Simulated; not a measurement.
All numbers below come from an electronic-structure code, DFT PBE, scalar-relativistic, plane waves, PAW. All cells share a 420 eV cutoff and Γ-centred k meshes spaced at most about 0.3 Å⁻¹ (about 0.25 or finer for metals, 2π included). Collinear spin in cells that started with moments and kept them past the coarse steps, no spin elsewhere.

All energies are static (0 K, no zero-point motion). All come from trial cells, and lower structures may exist.

Problem. Which of these relaxed structures of ZrNbSe3 is the lowest in energy?
A.

```
CELL_PARAMETERS angstrom
4.14155 0.00000 0.00000
-2.07077 3.58669 0.00000
0.00000 0.00000 8.46047
ATOMIC_POSITIONS crystal
Zr 0.33333 0.66667 0.00000
Nb 0.66667 0.33333 0.50000
Se 0.66667 0.33333 0.18117
Se 0.66667 0.33333 0.81883
Se 0.00000 0.00000 0.50000
```

B.

```
CELL_PARAMETERS angstrom
5.78466 0.00000 0.00000
0.00000 5.78466 0.00000
0.00000 0.00000 6.82426
ATOMIC_POSITIONS crystal
Zr 0.50000 0.50000 0.00000
Zr 0.00000 0.00000 0.00000
Nb 0.50000 0.00000 0.29865
Nb 0.00000 0.50000 0.70135
Se 0.25000 0.25000 0.50000
Se 0.25000 0.75000 0.50000
Se 0.75000 0.75000 0.50000
Se 0.75000 0.25000 0.50000
Se 0.50000 0.00000 0.92250
Se 0.00000 0.50000 0.07750
```

C.

```
CELL_PARAMETERS angstrom
4.68758 0.00000 0.00000
0.00000 4.68758 0.00000
0.00000 0.00000 6.90529
ATOMIC_POSITIONS crystal
Zr 0.00000 0.00000 0.75549
Nb 0.50000 0.50000 0.71978
Se 0.50000 0.50000 0.05832
Se 0.50000 0.00000 0.55420
Se 0.00000 0.50000 0.55420
```

D.

```
CELL_PARAMETERS angstrom
4.73029 0.00000 0.00000
0.00000 4.73029 0.00000
0.00000 0.00000 5.63462
ATOMIC_POSITIONS crystal
Zr 0.00000 0.00000 0.50000
Nb 0.50000 0.50000 0.00000
Se 0.00000 0.50000 0.68721
Se 0.50000 0.00000 0.31279
Se 0.00000 0.00000 0.00000
```

Solution. A. It has space group P-6m2 (No. 187); the next, C, with space group P4mm (No. 99), lies 79 meV/atom higher. Largest moments: A no spin, C no spin, D 2.1 μB, B no spin. Counting Se atoms around Nb and Zr (those within 1.25 times the shortest such distance or 1.15 times the sum of covalent radii, 1.27 where that leaves under three; a plus sign parts nearer from farther groups), the lowest has Zr 6, Nb 3+2 and the next has Zr 4, Nb 1+4.

No dispersion correction is applied, so the spacing and binding between layers, chains or molecules are poorly described (P4mm), and this can change margins and order among such cells. In P-6m2, P4mm an odd number of electrons in the primitive cell allows no gap without spin; a larger cell or a magnetic state could open one. A magnetic state wasn't ruled out in cells without spin, among them P-6m2, P4mm. The magnetic state reached may not be the lowest. Cells relaxed within their symmetry can be saddle points. Some types were kept out of the candidates beforehand, so the set may lack a known form.

Time and hardware: 4 of the runs behind this (PBE cell relaxation; inputs of 5 to 10 atoms) took 73 s to 5 min of wall time each, on one thread of Intel Xeon 6975P-C (Granite Rapids). Launch command: `dft run input.yaml --threads 1 --pin off --max-ram 2560MiB --backend cpu --events-out ev --progress --plain --runs-dir out`. The hosts were shared with other jobs. The program was a development build.
